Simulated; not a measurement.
Molecular dynamics on a 1×1×1 supercell (4 atoms) of Na3Sb (BiF3 type), relaxed with r2SCAN. Forces come from r2SCAN: a Langevin thermostat at fixed volume, 200 K, steps of 3 fs. Computed, non-magnetic; the trajectory is short and the cell small, so nothing here is a converged average. The structure comes from a prototype and may be hypothetical.

```yaml
crystal:
  lattice:
    - [0.0, 3.7308466642, 3.7308466642]
    - [3.7308466642, 0.0, 3.7308466642]
    - [3.7308466642, 3.7308466642, 0.0]
  atoms:
    - { symbol: Na, position: [0.25, 0.25, 0.25] }
    - { symbol: Na, position: [0.75, 0.75, 0.75] }
    - { symbol: Na, position: [0.5, 0.5, 0.5] }
    - { symbol: Sb, position: [0.0, 0.0, 0.0] }
kpoints:
  mp_grid: { grid: [4, 4, 4] }
hamiltonian:
  xc: r2scan
scf:
  occupations: { method: fermi_dirac, width: 0.02 }
md:
  ensemble: nvt_langevin
  temperature: 200
  timestep: 3.0
  n_steps: 40
  initial_velocities: maxwell_boltzmann
  seed: 1192
```

Command: `dft run input.yaml --threads 4 --pin off --max-ram 3686MiB --backend cpu --events-out ev --progress --plain --runs-dir out`. It took 4.8 min on 4 threads of Arm Neoverse N1, with other jobs on the host; peak host memory 0.69 GiB.

| step | t (fs) | T (K) | free energy F from step 0 (meV/atom) | kinetic energy (meV/atom) | largest force (eV/Å) |
| --- | --- | --- | --- | --- | --- |
| 0 | 0 | 150 | 0.0 | 19.4 | 0.00 |
| 1 | 3 | 145 | 0.1 | 18.8 | 0.03 |
| 2 | 6 | 158 | 0.5 | 20.4 | 0.06 |
| 3 | 9 | 138 | 1.1 | 17.9 | 0.10 |
| 4 | 12 | 148 | 1.8 | 19.1 | 0.13 |
| 5 | 15 | 179 | 2.8 | 23.1 | 0.16 |
| 6 | 18 | 183 | 4.0 | 23.6 | 0.20 |
| 7 | 21 | 168 | 5.4 | 21.8 | 0.23 |
| 8 | 24 | 193 | 6.9 | 25.0 | 0.27 |
| 9 | 27 | 184 | 8.6 | 23.8 | 0.30 |
| 10 | 30 | 149 | 10.4 | 19.3 | 0.33 |
| 11 | 33 | 117 | 11.8 | 15.1 | 0.35 |
| 12 | 36 | 128 | 13.2 | 16.5 | 0.37 |
| 13 | 39 | 108 | 14.5 | 14.0 | 0.38 |
| 14 | 42 | 100 | 15.4 | 13.0 | 0.39 |
| 15 | 45 | 110 | 16.0 | 14.2 | 0.40 |
| 16 | 48 | 116 | 16.7 | 15.0 | 0.40 |
| 17 | 51 | 117 | 17.1 | 15.1 | 0.40 |
| 18 | 54 | 133 | 17.3 | 17.2 | 0.39 |
| 19 | 57 | 177 | 16.7 | 22.9 | 0.37 |
| 20 | 60 | 212 | 16.0 | 27.4 | 0.34 |
| 21 | 63 | 171 | 15.5 | 22.2 | 0.31 |
| 22 | 66 | 149 | 15.1 | 19.3 | 0.29 |
| 23 | 69 | 138 | 14.8 | 17.8 | 0.29 |
| 24 | 72 | 129 | 14.7 | 16.6 | 0.30 |
| 25 | 75 | 114 | 14.7 | 14.8 | 0.32 |
| 26 | 78 | 95 | 14.7 | 12.3 | 0.33 |
| 27 | 81 | 78 | 14.5 | 10.1 | 0.34 |
| 28 | 84 | 93 | 14.3 | 12.0 | 0.34 |
| 29 | 87 | 76 | 14.1 | 9.8 | 0.35 |
| 30 | 90 | 87 | 13.7 | 11.2 | 0.35 |
| 31 | 93 | 73 | 13.4 | 9.5 | 0.35 |
| 32 | 96 | 72 | 13.1 | 9.3 | 0.35 |
| 33 | 99 | 88 | 12.9 | 11.4 | 0.35 |
| 34 | 102 | 57 | 12.8 | 7.4 | 0.36 |
| 35 | 105 | 63 | 12.6 | 8.2 | 0.36 |
| 36 | 108 | 50 | 12.4 | 6.5 | 0.36 |
| 37 | 111 | 57 | 12.2 | 7.4 | 0.36 |
| 38 | 114 | 96 | 11.9 | 12.5 | 0.36 |
| 39 | 117 | 147 | 11.2 | 19.0 | 0.35 |
| 40 | 120 | 173 | 10.3 | 22.4 | 0.33 |

The temperature starts at 150 K, is lowest at step 36 (50 K, 108 fs) and ends at 173 K. The atoms start on their lattice sites with kinetic energy alone, so much of it first passes into potential energy. The first value is 3/4 of the setting, since velocities are drawn without the motion of the centre of mass and T is counted over all atoms. By the last step the atoms have moved 0.10 Å in the root mean square, the drift of the whole cell taken out, 0.13 Å at most.

Positions (Å) and forces (eV/Å) at step 40:
```
Na   1.867   1.846   1.847     0.006   0.017  -0.094
Na   5.572   5.730   5.600     0.029  -0.313  -0.098
Na   3.634   3.733   3.670     0.058   0.072   0.051
Sb   0.059  -0.052  -0.087    -0.093   0.223   0.141
```
